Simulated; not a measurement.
# SiC: a single-point run

The task is a single-point run on SiC. The structure is shown as the input types it. The cell is built on a prototype (rocksalt) and needn't be the phase found in nature.

Computed with an electronic-structure code (density functional or hybrid calculation with the settings of its input, plane waves (as first typed), unless a step's input says otherwise).

6 further runs of the same task are left out: 1 for a known fault of the program, 5 that didn't finish.

## Step 1: The structure to begin with

Symmetry: Fm-3m, No. 225, cubic system. The conventional cell has a = 4.028 Å, b = 4.028 Å, c = 4.028 Å, α = 90.00°, β = 90.00°, γ = 90.00°. Si (site symmetry m-3m) has 6 C at 2.01 Å as nearest neighbours. Around C (site symmetry m-3m) lie 6 Si at 2.01 Å.

Structure file:

```xyz
2
Lattice="0.0000 2.0139 2.0139 2.0139 0.0000 2.0139 2.0139 2.0139 0.0000" Properties=species:S:1:pos:R:3 pbc="T T T"
Si    0.0000    0.0000    0.0000
C     2.0139    2.0139    2.0139
```

## Step 2: Input and run

input.yaml

```yaml
crystal:
  lattice:
    - [0.0, 2.0138687949, 2.0138687949]
    - [2.0138687949, 0.0, 2.0138687949]
    - [2.0138687949, 2.0138687949, 0.0]
  atoms:
    - { symbol: Si, position: [0.0, 0.0, 0.0] }
    - { symbol: C, position: [0.5, 0.5, 0.5] }
kpoints:
  mp_grid: { grid: [8, 8, 8] }
hamiltonian:
  xc: pbe
scf:
  occupations: { method: fermi_dirac, width: 0.02 }
  n_extra_bands: 4
  max_iter: 54
output:
  forces: true
  stress: true
  eigenvalues: true
basis:
  ecutrho_ratio: 1
```

On the command line:

```
$ dft run input.yaml --threads 4 --pin off --max-ram 3686MiB --backend cpu --events-out ev --progress --plain --runs-dir out
```

**Question.** How will this run end, and is anything wrong with its input?

The run converged and reported no error, with warnings (cutoff below recommended). Its log warns: «basis.ecutrho_ratio = 1 (ecutrho = 420 eV) is below the records' recommended 1680 eV»

Look at the input: basis.ecutrho_ratio is 1. The grid or cutoff for the density and potential is too coarse for the wavefunction basis: a density holds Fourier components up to twice the waves' wavevector.

The test: delete basis.ecutrho_ratio (the default then holds).

Of two timed runs behind this (inputs of 2 atoms), the shorter took 0.23 s of wall time and the longer 0.27 s, on 4 threads (processor not recorded). Among them: PBE single point, 0.27 s. The program was a development build.
